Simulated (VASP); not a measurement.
# Se: training a force field on the fly along a reaction coordinate

Se, defect, 53 atoms in the cell. PBE, machine-learned force field trained on the fly; PAW potentials Se (PBE set).

## Input

INCAR.step1:
```
SYSTEM = Se
ALGO = Fast ; ANDERSEN_PROB = 0.1
EDIFF = 1E-5 ; ENCUT = 240
IBRION = 0 ; INCREM = 0.0
ISIF = 2 ; ISMEAR = 0
ISYM = 0 ; LCHARG = .False.
LREAL = Auto ; LWAVE = .False.
MDALGO = 1 ; ML_CTIFOR = 1E-6
ML_ICRITERIA = 0 ; ML_LMLFF = .True.
ML_MODE = train ; ML_NMDINT = 1
NELM = 100 ; NELMIN = 4
NSW = 80 ; POTIM = 2.0
PREC = Normal ; RANDOM_SEED = 942835 0 0
SIGMA = 0.05 ; TEBEG = 300
```

INCAR.step2, as INCAR.step1 but for:
```
- INCREM = 0.0
- ML_CTIFOR = 1E-6
- ML_ICRITERIA = 0
- ML_NMDINT = 1
- NSW = 80
- RANDOM_SEED = 942835 0 0
- TEBEG = 300
+ INCREM = 0.0018985577
+ ML_CTIFOR = 0.02
+ NSW = 1500
+ RANDOM_SEED = 330871 0 0
+ TEBEG = 390
```

INCAR.step3, as INCAR.step2 but for:
```
- INCREM = 0.0018985577
- RANDOM_SEED = 330871 0 0
+ INCREM = -0.0018985577
+ RANDOM_SEED = 512503 0 0
```

INCAR.step4:
```
SYSTEM = Se
ALGO = Fast ; EDIFF = 1E-5
ENCUT = 240 ; ISMEAR = 0
ISYM = 0 ; LCHARG = .False.
LREAL = Auto ; LWAVE = .False.
ML_LMLFF = .True. ; ML_MODE = refit
NELM = 100 ; NELMIN = 4
PREC = Normal ; SIGMA = 0.05
```

INCAR.step5:
```
SYSTEM = Se
ANDERSEN_PROB = 0.04 ; ENCUT = 240
IBRION = 0 ; INCREM = 0.00079106572
ISIF = 2 ; ISMEAR = 0
ISYM = 0 ; LBLUEOUT = .True.
LCHARG = .False. ; LWAVE = .False.
MDALGO = 1 ; ML_LMLFF = .True.
ML_MODE = run ; ML_OUTBLOCK = 10
NSW = 3600 ; NWRITE = 0
POTIM = 2.0 ; PREC = Normal
RANDOM_SEED = 201544 0 0 ; SIGMA = 0.05
TEBEG = 300
```

INCAR.step6:
```
SYSTEM = Se
ENCUT = 240 ; IBRION = -1
ISMEAR = 0 ; ISYM = 0
LCHARG = .False. ; LWAVE = .False.
ML_LMLFF = .True. ; ML_MODE = run
NSW = 0 ; NWRITE = 2
PREC = Normal ; SIGMA = 0.05
```

INCAR.step7:
```
SYSTEM = Se
ALGO = Fast ; EDIFF = 1E-5
ENCUT = 240 ; ISMEAR = 0
ISYM = 0 ; LCHARG = .False.
LREAL = Auto ; LWAVE = .False.
NELM = 100 ; NELMIN = 4
PREC = Normal ; SIGMA = 0.05
```

KPOINTS.step1:
```
k-points
0
Gamma
  1 1 1
```

KPOINTS.step8:
```
k-points
0
Gamma
  2 2 2
```

ICONST:
```
X 6 0
Z 6 0
X 8 0
Z 8 0
X 24 0
Z 24 0
X 25 0
Z 25 0
X 26 0
Z 26 0
X 27 0
Z 27 0
X 36 0
Z 36 0
X 38 0
Z 38 0
X 44 0
Z 44 0
S 1.01847382 0.86164188 1.01847382 0.86164188 1.01847382 0.86164188 1.01847382 0.86164188 1.01847382 0.86164188 1.01847382 0.86164188 1.01847382 0.86164188 1.01847382 0.86164188 -8.14779056 -6.89313504 0
```

POSCAR.step1:
```
Se
1.0
   13.0986000000      0.0000000000      0.0000000000
   -6.5493000000     11.3437203540      0.0000000000
    0.0000000000      0.0000000000      9.9072000000
Se
53
Selective dynamics
Direct
    0.4248666700      0.4624333300      0.9166666700  T T T
    0.4248666700      0.7957666700      0.4166666700  T T T
    0.4248666700      0.7957666700      0.9166666700  T T T
    0.4248666700      0.1291000000      0.4166666700  T T T
    0.4248666700      0.1291000000      0.9166666700  T T T
    0.7582000000      0.4624333300      0.4166666700  T T T
    0.7582000000      0.4624333300      0.9166666700  T T T
    0.7582000000      0.7957666700      0.4166666700  T T T
    0.7582000000      0.7957666700      0.9166666700  T T T
    0.7582000000      0.1291000000      0.4166666700  T T T
    0.7582000000      0.1291000000      0.9166666700  T T T
    0.0915333300      0.4624333300      0.4166666700  T T T
    0.0915333300      0.4624333300      0.9166666700  T T T
    0.0915333300      0.7957666700      0.4166666700  T T T
    0.0915333300      0.7957666700      0.9166666700  T T T
    0.0915333300      0.1291000000      0.4166666700  T T T
    0.0915333300      0.1291000000      0.9166666700  T T T
    0.1666666700      0.2793666700      0.7500000000  T T T
    0.1666666700      0.2793666700      0.2500000000  T T T
    0.1666666700      0.6127000000      0.7500000000  T T T
    0.1666666700      0.6127000000      0.2500000000  T T T
    0.1666666700      0.9460333300      0.7500000000  F F F
    0.1666666700      0.9460333300      0.2500000000  T T T
    0.5000000000      0.2793666700      0.7500000000  T T T
    0.5000000000      0.2793666700      0.2500000000  T T T
    0.5000000000      0.6127000000      0.7500000000  T T T
    0.5000000000      0.6127000000      0.2500000000  T T T
    0.5000000000      0.9460333300      0.7500000000  T T T
    0.5000000000      0.9460333300      0.2500000000  T T T
    0.8333333300      0.2793666700      0.7500000000  T T T
    0.8333333300      0.2793666700      0.2500000000  T T T
    0.8333333300      0.6127000000      0.7500000000  T T T
    0.8333333300      0.6127000000      0.2500000000  T T T
    0.8333333300      0.9460333300      0.7500000000  T T T
    0.8333333300      0.9460333300      0.2500000000  T T T
    0.2418000000      0.2042333300      0.5833333300  T T T
    0.2418000000      0.2042333300      0.0833333300  T T T
    0.2418000000      0.5375666700      0.5833333300  T T T
    0.2418000000      0.5375666700      0.0833333300  T T T
    0.2418000000      0.8709000000      0.5833333300  T T T
    0.2418000000      0.8709000000      0.0833333300  T T T
    0.5751333300      0.2042333300      0.5833333300  T T T
    0.5751333300      0.2042333300      0.0833333300  T T T
    0.5901600000      0.5450800000      0.6000000000  T T T
    0.5751333300      0.5375666700      0.0833333300  T T T
    0.5751333300      0.8709000000      0.5833333300  T T T
    0.5751333300      0.8709000000      0.0833333300  T T T
    0.9084666700      0.2042333300      0.5833333300  T T T
    0.9084666700      0.2042333300      0.0833333300  T T T
    0.9084666700      0.5375666700      0.5833333300  T T T
    0.9084666700      0.5375666700      0.0833333300  T T T
    0.9084666700      0.8709000000      0.5833333300  T T T
    0.9084666700      0.8709000000      0.0833333300  T T T
```

POSCAR.step6:
```
Se
   1.00000000000000
    13.0985999999999994    0.0000000000000000    0.0000000000000000
    -6.5492999999999997   11.3437203540000002    0.0000000000000000
     0.0000000000000000    0.0000000000000000    9.9071999999999996
  Se
    53
Selective dynamics
Direct
  0.3871817600    0.4310864600    0.9293130800  T T T
  0.4669944900    0.7981328900    0.4568148200  T T T
  0.4658787400    0.8137567700    0.9127681000  T T T
  0.4290410700    0.1307878600    0.4154194000  T T T
  0.4203080400    0.1257140400    0.9161150400  T T T
  0.7665887600    0.4565350100    0.4261814200  T T T
  0.7469262600    0.4423383100    0.9175855700  T T T
  0.7547546100    0.8041105200    0.4232010900  T T T
  0.7709840300    0.8048970200    0.9260249300  T T T
  0.7667589900    0.1247041500    0.4084906300  T T T
  0.7868833400    0.1219019600    0.9152129600  T T T
  0.1019552100    0.4369933300    0.4116749000  T T T
  0.1162970900    0.4713756900    0.9158971300  T T T
  0.1014048800    0.7906811800    0.4100853100  T T T
  0.1024663900    0.7972137400    0.9173788000  T T T
  0.1136073100    0.1473286900    0.4102380800  T T T
  0.0921303100    0.1270627500    0.9416885100  T T T
  0.1578878400    0.2769333100    0.7672227100  T T T
  0.2080061800    0.3108368700    0.2611596200  T T T
  0.1945512100    0.6154036800    0.7395859900  T T T
  0.1700294300    0.5936501500    0.2488468900  T T T
  0.1666666700    0.9460333300    0.7500000000  F F F
  0.1811663400    0.9633782900    0.2416728700  T T T
  0.4997194000    0.3051754000    0.7471585900  T T T
  0.5040493900    0.2899896700    0.2512027600  T T T
  0.4966146700    0.5972603300    0.7574096500  T T T
  0.4860369400    0.5913868700    0.2669080000  T T T
  0.5362438100    0.9670468500    0.7441818900  T T T
  0.4902976200    0.9296686600    0.2795268800  T T T
  0.8492644000    0.2707163200    0.7380482300  T T T
  0.8339457100    0.2863810000    0.2449067500  T T T
  0.8385670600    0.6069279100    0.7619053200  T T T
  0.8163270800    0.6017201000    0.2426311000  T T T
  0.8658657300    0.9787721600    0.7589622400  T T T
  0.8375568800    0.9558110100    0.2640597300  T T T
  0.2407440800    0.2022413100    0.5914677700  T T T
  0.2743451000    0.2221283800    0.0952906000  T T T
  0.2646269200    0.5238178700    0.5802607500  T T T
  0.2728295400    0.5373039100    0.0892291100  T T T
  0.2572148800    0.8857747900    0.5896206700  T T T
  0.2687174000    0.8888832500    0.0794959100  T T T
  0.5860222000    0.2194326400    0.5899240300  T T T
  0.5728448600    0.2037245000    0.0903146600  T T T
  0.5626764800    0.5126661800    0.6064582500  T T T
  0.5573495000    0.5478999300    0.0786227300  T T T
  0.6479924500    0.9040940100    0.5875411400  T T T
  0.6027475100    0.8887591300    0.1039119700  T T T
  0.9264719400    0.1982705100    0.5603276500  T T T
  0.9361384700    0.2136081400    0.0818041400  T T T
  0.9258441700    0.5417738500    0.5981288800  T T T
  0.8942274100    0.5063371400    0.0838860700  T T T
  0.9105849300    0.8709619500    0.5926057400  T T T
  0.9044081400    0.8655109000    0.1038199300  T T T
```

POSCAR.step9:
```
Se
   1.00000000000000
    13.0985999999999994    0.0000000000000000    0.0000000000000000
    -6.5492999999999997   11.3437203540000002    0.0000000000000000
     0.0000000000000000    0.0000000000000000    9.9071999999999996
  Se
    53
Selective dynamics
Direct
  0.4161090800    0.4470087600    0.8921970800  T T T
  0.4673670500    0.8029030400    0.3865658800  T T T
  0.4593682800    0.7899485500    0.9017794400  T T T
  0.4801831100    0.1094408000    0.4115955300  T T T
  0.4572962100    0.1620677100    0.8833013600  T T T
  0.7739632600    0.4426073400    0.4296820500  T T T
  0.7949866000    0.4633613200    0.9302733500  T T T
  0.7783956600    0.8031544700    0.3903096600  T T T
  0.7941799400    0.7925735300    0.9020210800  T T T
  0.7955177900    0.1386183800    0.4033904400  T T T
  0.7947117600    0.1349999800    0.8929901200  T T T
  0.1189246000    0.4770289500    0.3980967000  T T T
  0.0986704900    0.4699727500    0.9047812300  T T T
  0.1173901200    0.7959610600    0.4159161600  T T T
  0.1209057800    0.7976409300    0.9215246300  T T T
  0.1122516100    0.1441653000    0.4367008700  T T T
  0.0912184300    0.1399566800    0.9196799900  T T T
  0.1833476400    0.2906724800    0.7550482300  T T T
  0.2015855900    0.3059806600    0.2591312700  T T T
  0.2004192400    0.6280198800    0.7461080800  T T T
  0.2068296200    0.6266782500    0.2136301000  T T T
  0.1666666700    0.9460333300    0.7500000000  F F F
  0.2099100900    0.9548450000    0.2629481900  T T T
  0.5618970000    0.3009985200    0.7196972700  T T T
  0.5416113700    0.2704506100    0.2344670800  T T T
  0.5259306800    0.5832096900    0.6782588700  T T T
  0.4893327000    0.5767487900    0.2552505100  T T T
  0.5375524300    0.9459132300    0.7270829900  T T T
  0.5492502300    0.9625919500    0.2361798600  T T T
  0.8696480900    0.3043113000    0.7395134200  T T T
  0.8474943100    0.3018978500    0.2379996500  T T T
  0.8574669500    0.6137490700    0.7429658200  T T T
  0.8287386400    0.5951815700    0.2640038200  T T T
  0.8794372100    0.9392521900    0.7273025100  T T T
  0.8658439900    0.9731887000    0.2339955400  T T T
  0.2616023600    0.2040905500    0.5979454500  T T T
  0.2575533500    0.2229943200    0.0782371200  T T T
  0.2739957700    0.5568667700    0.5627554600  T T T
  0.2704170600    0.5277092200    0.0581703700  T T T
  0.2616985300    0.8668240500    0.5911818600  T T T
  0.2863547500    0.8875674100    0.0846370100  T T T
  0.6307509800    0.1898517600    0.5788602600  T T T
  0.6163974700    0.2004047400    0.0494830700  T T T
  0.5111267900    0.4728878500    0.5007772700  T T T
  0.5662887200    0.5214178100    0.0495229600  T T T
  0.6167761000    0.8581623400    0.5640433400  T T T
  0.6239812800    0.8742171500    0.0602694900  T T T
  0.9618405600    0.2469856500    0.5658361500  T T T
  0.9415391300    0.2309052200    0.0783897100  T T T
  0.9428508700    0.5390088200    0.5876684000  T T T
  0.9422096600    0.5626489100    0.1018988600  T T T
  0.9497244900    0.8674047600    0.5497014000  T T T
  0.9449895000    0.8861576700    0.0729181700  T T T
```

Commands (each step's output is kept before the next begins):
```
cat potpaw_PBE.64/Se/POTCAR > POTCAR
cp INCAR.step1 INCAR
cp KPOINTS.step1 KPOINTS
cp POSCAR.step1 POSCAR
mpirun -np 8 vasp_gam > vasp.out
cp ML_ABN ../ML_AB
cp CONTCAR POSCAR
cp ../ML_AB ML_AB
cp INCAR.step2 INCAR
mpirun -np 8 vasp_gam > vasp.out
cp ML_ABN ../ML_AB
cp CONTCAR POSCAR
cp ../ML_AB ML_AB
cp INCAR.step3 INCAR
mpirun -np 8 vasp_gam > vasp.out
cp ML_ABN ../ML_AB
cp ML_FFN ../ML_FF.bayes
cp CONTCAR POSCAR
cp ../ML_AB ML_AB
cp INCAR.step4 INCAR
mpirun -np 8 vasp_gam > vasp.out
cp ML_FFN ../ML_FF
cp ../ML_FF ML_FF
cp INCAR.step5 INCAR
mpirun -np 8 vasp_gam > vasp.out
cp XDATCAR ../XDATCAR.path
# POSCAR: frame 29 of ../XDATCAR.path
cp INCAR.step6 INCAR
cp POSCAR.step6 POSCAR
mpirun -np 8 vasp_gam > vasp.out
rm ML_AB
# POSCAR: frame 29 of ../XDATCAR.path
cp INCAR.step7 INCAR
mpirun -np 8 vasp_gam > vasp.out
# POSCAR: frame 29 of ../XDATCAR.path
cp KPOINTS.step8 KPOINTS
mpirun -np 8 vasp_std > vasp.out
# POSCAR: frame 180 of ../XDATCAR.path
cp INCAR.step6 INCAR
cp KPOINTS.step1 KPOINTS
cp POSCAR.step9 POSCAR
mpirun -np 8 vasp_gam > vasp.out
# POSCAR: frame 180 of ../XDATCAR.path
cp INCAR.step7 INCAR
mpirun -np 8 vasp_gam > vasp.out
# POSCAR: frame 180 of ../XDATCAR.path
cp KPOINTS.step8 KPOINTS
mpirun -np 8 vasp_std > vasp.out
```

## Result

- Force error of the fit (eV/Å): 0.084
- Energy error of the fit (eV/atom): 0.0020
- DFT steps: 292

The training runs are MD at 300 to 390 K, 6.2 ps in all.

Reaction coordinate: Se hopping into a neighbouring vacancy.

Between a frame near the start and one halfway, the force field gives 0.339 eV and DFT 0.361 eV (0.270 eV on a denser k mesh).

ICONST:
```
X 6 0
Z 6 0
X 8 0
Z 8 0
X 24 0
Z 24 0
X 25 0
Z 25 0
X 26 0
Z 26 0
X 27 0
Z 27 0
X 36 0
Z 36 0
X 38 0
Z 38 0
X 44 0
Z 44 0
S 1.01847382 0.86164188 1.01847382 0.86164188 1.01847382 0.86164188 1.01847382 0.86164188 1.01847382 0.86164188 1.01847382 0.86164188 1.01847382 0.86164188 1.01847382 0.86164188 -8.14779056 -6.89313504 0
```

ML_LOGFILE.step1:
```
# STATUS This line describes the overall status of each step.
# STATUS
# STATUS nstep ..... MD time step or input structure counter
# STATUS state ..... One-word description of step action
# STATUS             - "accurate"  (1) : Errors are low, force field is used
# STATUS             - "threshold" (2) : Errors exceeded threshold, structure is sampled from ab initio
# STATUS             - "learning"  (3) : Stored configurations are used for training force field
# STATUS             - "critical"  (4) : Errors are high, ab initio sampling and learning is enforced
# STATUS             - "predict"   (5) : Force field is used in prediction mode only, no error checking
# STATUS             - "predfast"  (6) : Prediction mode only, no error checking, no error estimates
# STATUS             - "interval"  (7) : Errors exceeded threshold, but too close to last sampling (ML_NMDINT)
# STATUS is ........ Integer representation of above one-word description (integer in parenthesis)
# STATUS doabin .... Perform ab initio calculation (T/F)
# STATUS iff ....... Force field available (T/F, False after startup hints to possible convergence problems)
[... 34 lines left out ...]
BEEF                   77   1.62890290E-06   1.66555448E-02   4.90865013E-03   1.00000000E-06   1.55329869E-01   8.69165393E-02
BEEF                   78   1.67999730E-06   1.73816905E-02   5.05296134E-03   1.00000000E-06   1.58381253E-01   8.91338286E-02
BEEF                   79   1.63201784E-06   1.69432659E-02   4.89729936E-03   1.00000000E-06   1.53746318E-01   8.59438491E-02
BEEF                   80   1.65068673E-06   1.70728566E-02   4.96603352E-03   1.00000000E-06   1.53560225E-01   8.64165555E-02
ERR                    77   2.91183626E-04   4.77591246E-02   4.25071348E-01
ERR                    78   2.84779384E-04   4.94416522E-02   4.31057070E-01
ERR                    79   2.79826588E-04   4.87136450E-02   4.15942879E-01
ERR                    80   2.44488680E-04   4.94544827E-02   4.27349016E-01
```

ML_LOGFILE.step2:
```
# STATUS This line describes the overall status of each step.
# STATUS
# STATUS nstep ..... MD time step or input structure counter
# STATUS state ..... One-word description of step action
# STATUS             - "accurate"  (1) : Errors are low, force field is used
# STATUS             - "threshold" (2) : Errors exceeded threshold, structure is sampled from ab initio
# STATUS             - "learning"  (3) : Stored configurations are used for training force field
# STATUS             - "critical"  (4) : Errors are high, ab initio sampling and learning is enforced
# STATUS             - "predict"   (5) : Force field is used in prediction mode only, no error checking
# STATUS             - "predfast"  (6) : Prediction mode only, no error checking, no error estimates
# STATUS             - "interval"  (7) : Errors exceeded threshold, but too close to last sampling (ML_NMDINT)
# STATUS is ........ Integer representation of above one-word description (integer in parenthesis)
# STATUS doabin .... Perform ab initio calculation (T/F)
# STATUS iff ....... Force field available (T/F, False after startup hints to possible convergence problems)
[... 34 lines left out ...]
BEEF                 1497   6.47369325E-06   2.65614673E-02   1.01378295E-02   3.11744543E-02   2.37801104E-01   1.59580658E-01
BEEF                 1498   6.50226078E-06   2.68334792E-02   1.01362250E-02   3.11744543E-02   2.37732144E-01   1.59757268E-01
BEEF                 1499   6.52034526E-06   2.69403075E-02   1.01274585E-02   3.11744543E-02   2.36833995E-01   1.59546235E-01
BEEF                 1500   6.53330391E-06   2.72265809E-02   1.01484579E-02   3.11744543E-02   2.36351011E-01   1.59527916E-01
ERR                  1204   2.13384962E-03   8.37643919E-02   8.23670481E-01
ERR                  1338   2.18443309E-03   8.42412083E-02   8.22621566E-01
ERR                  1389   2.18298005E-03   8.50203483E-02   8.61905663E-01
ERR                  1466   2.17326103E-03   8.52989855E-02   8.70303194E-01
```

ML_LOGFILE.step3:
```
# STATUS This line describes the overall status of each step.
# STATUS
# STATUS nstep ..... MD time step or input structure counter
# STATUS state ..... One-word description of step action
# STATUS             - "accurate"  (1) : Errors are low, force field is used
# STATUS             - "threshold" (2) : Errors exceeded threshold, structure is sampled from ab initio
# STATUS             - "learning"  (3) : Stored configurations are used for training force field
# STATUS             - "critical"  (4) : Errors are high, ab initio sampling and learning is enforced
# STATUS             - "predict"   (5) : Force field is used in prediction mode only, no error checking
# STATUS             - "predfast"  (6) : Prediction mode only, no error checking, no error estimates
# STATUS             - "interval"  (7) : Errors exceeded threshold, but too close to last sampling (ML_NMDINT)
# STATUS is ........ Integer representation of above one-word description (integer in parenthesis)
# STATUS doabin .... Perform ab initio calculation (T/F)
# STATUS iff ....... Force field available (T/F, False after startup hints to possible convergence problems)
[... 34 lines left out ...]
BEEF                 1497   5.59184893E-06   2.57995982E-02   1.01965587E-02   2.69173256E-02   1.99013415E-01   1.41724486E-01
BEEF                 1498   5.57134566E-06   2.57911885E-02   1.01879293E-02   2.69173256E-02   1.98588696E-01   1.41711244E-01
BEEF                 1499   5.59755017E-06   2.57969170E-02   1.01802873E-02   2.69173256E-02   1.98322795E-01   1.41750123E-01
BEEF                 1500   5.62028933E-06   2.57218017E-02   1.01308472E-02   2.62713335E-02   1.97178415E-01   1.41004784E-01
ERR                   756   2.32627918E-03   8.92016271E-02   9.64259557E-01
ERR                   806   2.28651974E-03   8.96501949E-02   9.61424864E-01
ERR                   875   2.25483009E-03   9.02442386E-02   9.54712437E-01
ERR                  1500   2.25824497E-03   9.05341018E-02   9.53490368E-01
```

ML_LOGFILE.step4:
```
# STATUS This line describes the overall status of each step.
# STATUS
# STATUS nstep ..... MD time step or input structure counter
# STATUS state ..... One-word description of step action
# STATUS             - "accurate"  (1) : Errors are low, force field is used
# STATUS             - "threshold" (2) : Errors exceeded threshold, structure is sampled from ab initio
# STATUS             - "learning"  (3) : Stored configurations are used for training force field
# STATUS             - "critical"  (4) : Errors are high, ab initio sampling and learning is enforced
# STATUS             - "predict"   (5) : Force field is used in prediction mode only, no error checking
# STATUS             - "predfast"  (6) : Prediction mode only, no error checking, no error estimates
# STATUS             - "interval"  (7) : Errors exceeded threshold, but too close to last sampling (ML_NMDINT)
# STATUS is ........ Integer representation of above one-word description (integer in parenthesis)
# STATUS doabin .... Perform ab initio calculation (T/F)
# STATUS iff ....... Force field available (T/F, False after startup hints to possible convergence problems)
[... 19 lines left out ...]
# BEEF bee_max_stress ... Bayesian error estimate of stresses (max) (kB)
# BEEF bee_ave_stress ... Bayesian error estimate of stresses (average) (kB)
# BEEF              nstep       bee_energy    bee_max_force    bee_ave_force        threshold   bee_max_stress   bee_ave_stress
# BEEF                  2                3                4                5                6                7                8
# SPRSC This line shows the results of sparsification regarding the number
# SPRSC of reference structures and local reference configurations.
# SPRSC
STATUS                  0  learning  3      T      F         0         0
STATUS                  1  accurate  1      F      T         1         1
SPRSC                   0       291       291 Se       501       501
ERR                     0   1.96245673E-03   8.35953138E-02   9.06983035E-01
```

Limits: the supercell is small and its DFT mesh coarse.

VASP 6.6.1 took 1144 s on 8 cores (Intel Xeon 6975P-C (Granite Rapids)), a shared host.
